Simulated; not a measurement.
# CuO: the effect of functional

The system is CuO.

```
Cu O
1.0
     0.00000    2.32725    2.32725
     2.32725    0.00000    2.32725
     2.32725    2.32725    0.00000
Cu O
1 1
Direct
  0.00000 0.00000 0.00000
  0.25000 0.25000 0.25000
```

Measurements of this composition are mostly on another form, of space group No. 15.

Alike in all runs:

```yaml
Program: an electronic-structure code
Potentials_or_basis: built-in PAW
k_mesh: 6 × 6 × 6
Occupations: fermi-dirac, width 0.05 eV
Spin: no spin polarisation
```

| functional | cutoff | pressure (GPa) |
| --- | --- | --- |
| LDA | 420 eV (not typed: the program's choice for these potentials) | -20.6 |
| PBEsol | 420 eV (not typed: the program's choice for these potentials) | ? |
| RPBE | 420 eV (not typed: the program's choice for these potentials) | -5.1 |
| revPBE | 420 eV (not typed: the program's choice for these potentials) | -6.3 |
| BLYP | 420 eV (not typed: the program's choice for these potentials) | -5.1 |
| r2SCAN | 500 eV (not typed: the program's choice for these potentials) | -14.8 |
| HSE06 | 420 eV (not typed: the program's choice for these potentials) | -13.2 |
| PBE0 | 420 eV (not typed: the program's choice for these potentials) | -13.7 |
| r2SCAN0 | 500 eV (not typed: the program's choice for these potentials) | -16.8 |

Problem. What does the run with functional PBEsol give?

Solution. Pressure -15.5 GPa.

Caveats: all runs use coarse meshes; an odd number of electrons without spin polarisation forces a metal; a magnetic or distorted state may lie lower; the run has no spin polarisation; the PAW data sets come from PBE, with cores solved anew for the run's functional, which leaves a small shift of forces and pressure; the thresholds are loose for stress (some runs).

Runs at the PBE level aren't shown here.

Timing: 9 timed runs behind this (inputs of 2 atoms) took 2.2 s to 2.3 min of wall time each (median 3.2 s), on 2 threads of Arm Neoverse V1. For example: PBEsol band structure, 2.2 s; RPBE band structure, 2.3 s; LDA band structure, 3 s; r2SCAN band structure, 3.7 s; PBE0 single point, 17 s; HSE06 band structure, 2.3 min. Launch command: `dft run input.yaml --threads 2 --pin off --max-ram 5632MiB --backend cpu --events-out ev --progress --plain --runs-dir out`. Each time covers all that its run computed. The hosts were shared, so the times are rough. The program was a development build.
